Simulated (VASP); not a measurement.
The system is Ca2ZrN2.

```
CELL_PARAMETERS angstrom
-1.79809 1.79809 5.64381
1.79809 -1.79809 5.64381
1.79809 1.79809 -5.64381
ATOMIC_POSITIONS crystal
Ca 0.35300 0.35300 0.00000
Ca 0.64700 0.64700 0.00000
Zr 0.00000 0.00000 0.00000
N 0.50000 0.00000 0.50000
N 0.00000 0.50000 0.50000
```

The cell was built by a generator and needn't be a form met in nature.

* Program: VASP 6.6.1
* Task: relaxation of cell and atoms
* Functional: PBE
* Potentials or basis: VASP PAW PBE potentials, release 64 (Ca_sv, Zr_sv, N)
* Cutoff: 520 eV
* k mesh: 5 × 5 × 5
* Occupations: gaussian, width 0.15 eV
* Spin: no spin polarisation

At the start: pressure 72.6 GPa; volume 14.60 Å³/atom.

Q: Where does the relaxation end?

A: Over 13 steps the energy falls by 1534.3 meV/atom and the volume is 19.95 Å³/atom (+36.7 %); space group I4/mmm (No. 139, to 0.05 Å).

Step by step:
```csv
step,energy change (eV),largest force (eV/Å),pressure (GPa),volume (Å³)
1,0.0000,0.4547,72.64,72.99
2,20.8196,1.0741,-16.82,162.70
3,-4.8869,1.9306,-18.72,131.65
4,-6.8181,2.0648,-9.47,112.57
5,-7.0494,2.0118,-1.29,103.75
6,-7.0537,2.0209,-2.42,104.85
7,-7.5282,1.2043,-2.13,101.98
8,-7.6516,0.2457,-1.66,99.87
9,-7.6519,0.1788,-1.65,99.76
10,-7.6453,0.0211,2.87,96.65
11,-7.6634,0.0966,0.30,98.38
12,-7.6663,0.0911,0.32,98.73
13,-7.6716,0.0667,0.34,99.75
```

Final structure:
```
Ca Zr N
1.0
    -2.14208    2.14208    5.43497
     2.14208   -2.14208    5.43497
     2.14208    2.14208   -5.43497
Ca Zr N
2 1 2
Direct
  0.36937 0.36937 0.00000
  0.63063 0.63063 0.00000
  0.00000 0.00000 0.00000
  0.50000 0.00000 0.50000
  0.00000 0.50000 0.50000
```

Caveat: the k mesh is coarse (spacing up to 0.49 Å⁻¹), so the values aren't converged; the volume moved by over 15 % at a fixed basis, so the end points are rough.

Timing: the PBE cell relaxation behind this (5 atoms in its input) needed 3.3 min on 2 MPI ranks of Intel Xeon Platinum 8488C (Sapphire Rapids). The command was `mpirun -np 2 vasp_std > vasp.out`. The host was shared with other jobs.
